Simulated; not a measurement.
input.yaml

```yaml
crystal:
  lattice:
    - [2.5510931688, 0.0, 0.0]
    - [-1.2755465844, 2.2093114916, 0.0]
    - [0.0, 0.0, 8.9325815331]
  atoms:
    - { symbol: V, position: [1.0, 0.0, 0.0] }
    - { symbol: V, position: [1.0, 1.0, 0.5] }
    - { symbol: V, position: [0.3333333333, 0.6666666667, 0.25] }
    - { symbol: V, position: [0.6666666667, 0.3333333333, 0.75] }
hamiltonian:
  xc: r2scan
  pseudopotentials:
    kind: paw
    paw:
      V: "pseudopotentials/V.paw"
basis:
  ecutwfc: 500
  fft_grid_basis: typed
kpoints:
  mp_grid: { grid: [15, 15, 4], shift: [0, 0, 0] }
magnetization:
  spin_polarized: false
scf:
  occupations: { method: fermi_dirac, width: 0.1 }
  lower_state_search: "off"
output:
  stress: true
  write_density: true
  write_potential: true
  elf: true
  volumetric_format: npy
```

Output

```
Engine: dft, x86_64-unknown-linux-gnu
Pseudopotentials: kind: paw
Pseudopotential: V, paw, valence charge 13, recommended cutoff 500 eV (meta_gga) 
Functional definition: r2SCAN
  parameter k0 = 0.174
  parameter k1 = 0.065
  parameter a1 = 4.9479
  exchange = r2scan_x(k0 = k0, k1 = k1, a1 = a1)
  correlation = r2scan_c
Crystal: 4 atoms, lattice volume = 50.345 Å³
Basis set: ecut = 500 eV, 1293 PW (Γ), exchange–correlation on 80×80×288 points (64 copies of the dense FFT grid, shifted against one another)
Bands: 32, of which v1, the nominal top of the filled ones, is band 26 counted from 1 (25 counted from 0)
Symmetry: 24 space group operations
Space group: P63/mmc (ITA 194), of the structure as read, at distance tolerance 3.7e-5 Å
k-points: 81 of 900
Non-local potential: V, projectors of the file, l = 0: 3, l = 1: 2, l = 2: 3, l = 3: 1
PAW form: soft (Blöchl's): semilocal exchange-correlation on the pseudo side does not see the compensation charge
PAW frozen core: V, regenerated for the run's functional (the file was generated under x = pbe(κ = 0.804, μ = 0.2195149727645171), c = pbe(β = 0.06672455060314922))
PAW one-centre angular grid: V, 590 points (default); XC on 160 Gauss nodes
Initial density: superposition of atomic densities (neutral atoms: chi_scale 0, normalization atom), corrected by the library's trained network
Initial wavefunctions: pseudopotential atomic-orbital guess
Functional: x = r2scan, c = r2scan; τ floored in thin density (d = 2e-4 eV/Å³)
SCF iter   1: F=-11667.047977 eV  HF=-11667.008082 eV  |F-HF|=3.99e-2  |Δ(HF+E_count)|=         —  Δρ=1.73e-2  dr2=1.35e-1  dr2_τ=1.10e-1  ethr=1.77e-3  ⟨swp⟩=3.6  Hψ=18665  notcnv=0  defer=2
automatic band count: the SCF goes on with 38 bands, as 32 were too few: the levels above may hold too much charge
SCF iter   2: F=-11667.026033 eV  HF=-11667.161309 eV  |F-HF|=1.35e-1  |Δ(HF+E_count)|=   1.53e-1  Δρ=1.32e-2  dr2=1.50e-1  dr2_τ=5.55e-3  ethr=2.60e-4  ⟨swp⟩=2.0  Hψ=6350  notcnv=0  defer=80
SCF iter   3: F=-11665.894631 eV  HF=-11667.229781 eV  |F-HF|=1.34e0  |Δ(HF+E_count)|=   6.85e-2  Δρ=3.57e-2  dr2=1.41e0  dr2_τ=2.55e-2  ethr=2.60e-4  ⟨swp⟩=2.3  Hψ=5655  notcnv=0  defer=75  recentre
SCF iter   4: F=-11667.155542 eV  HF=-11667.155708 eV  |F-HF|=1.66e-4  |Δ(HF+E_count)|=   7.41e-2  Δρ=3.55e-3  dr2=3.69e-3  dr2_τ=4.52e-4  ethr=2.60e-4  ⟨swp⟩=2.1  Hψ=5193  notcnv=0  defer=77
SCF iter   5: F=-11667.158003 eV  HF=-11667.157972 eV  |F-HF|=3.10e-5  |Δ(HF+E_count)|=   2.26e-3  Δρ=6.65e-4  dr2=1.07e-4  dr2_τ=1.01e-5  ethr=7.10e-6  ⟨swp⟩=2.2  Hψ=4802  notcnv=0  defer=77
SCF iter   6: F=-11667.158026 eV  HF=-11667.158045 eV  |F-HF|=1.88e-5  |Δ(HF+E_count)|=   7.27e-5  Δρ=1.60e-4  dr2=1.85e-5  dr2_τ=1.05e-6  ethr=2.05e-7  ⟨swp⟩=3.0  Hψ=6132  notcnv=0  defer=77
SCF iter   7: F=-11667.158041 eV  HF=-11667.158041 eV  |F-HF|=5.79e-7  |Δ(HF+E_count)|=   3.56e-6  Δρ=4.31e-5  dr2=7.26e-7  dr2_τ=4.16e-8  ethr=3.55e-8  ⟨swp⟩=2.3  Hψ=3828  notcnv=0  defer=77
SCF iter   8: F=-11667.158041 eV  HF=-11667.158041 eV  |F-HF|=1.71e-7  |Δ(HF+E_count)|=   3.50e-8  Δρ=1.61e-5  dr2=2.23e-7  dr2_τ=4.00e-9  ethr=1.92e-10  ⟨swp⟩=9.9  Hψ=16232  notcnv=0
SCF iter   9: F=-11667.158041 eV  HF=-11667.158041 eV  |F-HF|=2.82e-8  |Δ(HF+E_count)|=   1.03e-8  Δρ=5.45e-6  dr2=3.16e-8  dr2_τ=6.01e-10  ethr=1.92e-10  ⟨swp⟩=6.3  Hψ=13355  notcnv=0
SCF 1 converged in 9 iterations: F = -11667.158041 eV  dr2 = 3.16e-8
SCF converged after 9 iterations
Free energy (F): -11667.158041 eV
Harris-Foulkes:  -11667.158041 eV  (|F-HF|=2.82e-8)
Internal energy: -11666.981075 eV  (E = F + TS)
E sigma→0 (E₀):  -11667.069558 eV
Entropy (-TS):   -0.176966 eV (-44.242 meV/atom)
Fermi energy:    18.206670 eV
--- Per-component energies (eV) ---
  E_band       = -565.048765
  E_kinetic    = 1354.923999
  E_local      = -3384.388956  (includes V_loc(G=0)·N_el)
  E_nonlocal   = -180.499501
  E_hartree    = 1579.331374
  E_xc         = -509.377096
  E_vxc        = -741.794040  (∫ρ·V_xc dr)
  E_paw        = -4487.051984  (= ΣΔE_a)
  E_vpaw       = -821.643527  (= ΣTr[D̂ρ^β])
  E_aug_tail   = 0.000713  (compensation charges beyond the density's cutoff)
  E_vtau       = 49.692105  (kinetic-family band-sum trace: ∫τ·v_τ [+ j·A + Jᵃ·Aᵃ] dr)
  E_ewald      = -6038.856501
  E_core_change = -1.063124  (= ΣΔE_core)
  E_smearing   = -0.176966  (= −TS)
  E_closure    = 0.000000  (closes the sum)
  Σ components = -11667.158041   (vs F -11667.158041, Δ=0.00e0)
--- Stress (GPa, compression-positive) ---
       17.639465      -0.000000       0.000000
        0.000000      17.639465       0.000000
        0.000000       0.000000      18.668184
  P = ⅓ Tr σ = 17.9824 GPa (179.824 kbar)
--- Band table (eV; the first three rows and the last of 81) ---
  k-point 0: bands = ["-48.3927", "-48.3151", "-48.2772", "-48.1982", "-21.4813", "-20.9978", "-20.9917", "-20.4875", "-20.4576", "-20.4576", "-20.4280", "-20.4280", "-20.3799", "-20.3799", "-20.3500", "-20.3500", "10.6381", "12.7073", "12.7222", "14.3037", "17.1025", "17.1105", "17.7422", "18.2921", "18.4743", "18.4743", "18.5329", "18.5329", "18.7850", "18.7850", "18.8626", "18.8626", "20.4466", "20.4466", "20.9413", "20.9413", "21.2116", "21.2116"]
  k-point 1: bands = ["-48.3857", "-48.3372", "-48.2550", "-48.2054", "-21.4449", "-21.1832", "-20.8032", "-20.5269", "-20.4543", "-20.4543", "-20.4342", "-20.4342", "-20.3737", "-20.3737", "-20.3533", "-20.3533", "10.7895", "11.9029", "13.4897", "14.2484", "17.1432", "17.2734", "17.6752", "18.0314", "18.4981", "18.4981", "18.5480", "18.5480", "18.7643", "18.7643", "18.8280", "18.8280", "20.5067", "20.5067", "20.8288", "20.8288", "21.3421", "21.3421"]
  k-point 2: bands = ["-48.3658", "-48.3658", "-48.2258", "-48.2258", "-21.3407", "-21.3407", "-20.6384", "-20.6384", "-20.4455", "-20.4455", "-20.4455", "-20.4455", "-20.3622", "-20.3622", "-20.3622", "-20.3622", "11.2279", "11.2279", "14.0173", "14.0173", "17.4915", "17.4915", "17.5088", "17.5088", "18.5451", "18.5451", "18.5451", "18.5451", "18.7662", "18.7662", "18.7662", "18.7662", "20.6542", "20.6542", "20.6542", "20.6542", "21.5494", "21.5494"]
  k-point 80: bands = ["-48.0742", "-48.0742", "-48.0365", "-48.0365", "-21.2908", "-21.2908", "-21.2115", "-21.2115", "-21.1749", "-21.1749", "-21.0803", "-21.0803", "-20.7110", "-20.7110", "-20.7088", "-20.7088", "15.8033", "15.8033", "16.3334", "16.3334", "16.3514", "16.3514", "16.3805", "16.3805", "17.5658", "17.5658", "17.6397", "17.6397", "19.3474", "19.3474", "20.0969", "20.0969", "21.3394", "21.3394", "21.5664", "21.5664", "26.6393", "26.6393"]
```

Command:

```sh
dft run input.yaml --threads 1 --pin off --max-ram 3584MiB --backend cpu --events-out ev --progress --plain --runs-dir out
```

On 1 thread of Intel(R) Xeon(R) Platinum 8259CL CPU @ 2.50GHz (Skylake/Cascade Lake) (shared host) this took about 40 s of wall time and 35 s of CPU time.
